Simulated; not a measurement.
RbCl in the rocksalt structure, relaxed with r2SCAN: the symmetry is Fm-3m (No. 225, cubic); a = 6.612 Å in the conventional setting, 36.13 Å³ an atom. Rb has 6 Cl at 3.31 Å; Cl has 6 Rb at 3.31 Å. The primitive cell holds 2 atoms in 72.25 Å³. (Simulation; no magnetic order is allowed.)

Computed values: Without spin-orbit coupling PBE's valence top is a threefold level at Γ and the gap is 4.957 eV; with it the level splits into four states above two, Δ₀ = 0.134 eV apart. HSE06 (4×4×4) gives a least gap of 6.25 eV, direct. In PBE's bands the lowest conduction level rises by 0.078 eV from Γ to the point 0.0950 1/Å along Γ–X; the direct gap at Γ is 4.96 eV. r2SCAN's ε∞ is 2.24.

Question: If the centre of gravity stays and the conduction band doesn't move, what gap follows with spin-orbit coupling?

Answer: The fourfold level rises by Δ₀/3 = 0.045 eV and the twofold one falls by 2Δ₀/3, so E_g ≈ 4.957 − 0.045 = 4.912 eV. The PBE+SOC run gives 4.913 eV, 0.000 eV from the estimate.

Question: At what wavelength does absorption set in by HSE06, excitons left aside?

Answer: λ = 1239.84 eV nm/E: 198 nm for the least gap. That lies in the ultraviolet, so by this gap the crystal is transparent to visible light.

Question: Estimate the electron mass at Γ from the rise of PBE's conduction level.

Answer: A parabola gives m*/mₑ = (ħ²/2mₑ) k²/ΔE = 3.810 × 0.0950²/0.078 = 0.441. The band flattens away from Γ; with E(1 + E/E_g) = ħ²k²/2m* the mass at the edge is 0.441/(1 + 0.078/4.96) = 0.434 (1/E_g is only a rough value for the bending). It is PBE's mass, and a gap that is too small makes it too light.

Question: What refractive index and reflectivity at normal incidence follow, below the gap and above the phonons?

Answer: n = √2.24 = 1.497; R = ((n − 1)/(n + 1))² = (0.497/2.497)² = 4.0 % a face.

Only the levels marked +SOC include spin-orbit coupling.

The meshes of the hybrids are coarse, so their gaps aren't converged to the digits shown.

Cost: 6 timed runs behind this (inputs of 2 atoms) took 1.3 to 14 s of wall time each (median 4.5 s), on 2 threads (processor not recorded). For example: PBE band structure, 1.3 s; PBE relaxation, 2.9 s; r2SCAN relaxation, 5.7 s; HSE06 single point, 14 s. Launch command: `dft run input.yaml --threads 2 --pin off --max-ram 2211MiB --backend cpu --events-out ev --progress --plain --runs-dir out`. Each time covers all that its run computed. The program was a development build.
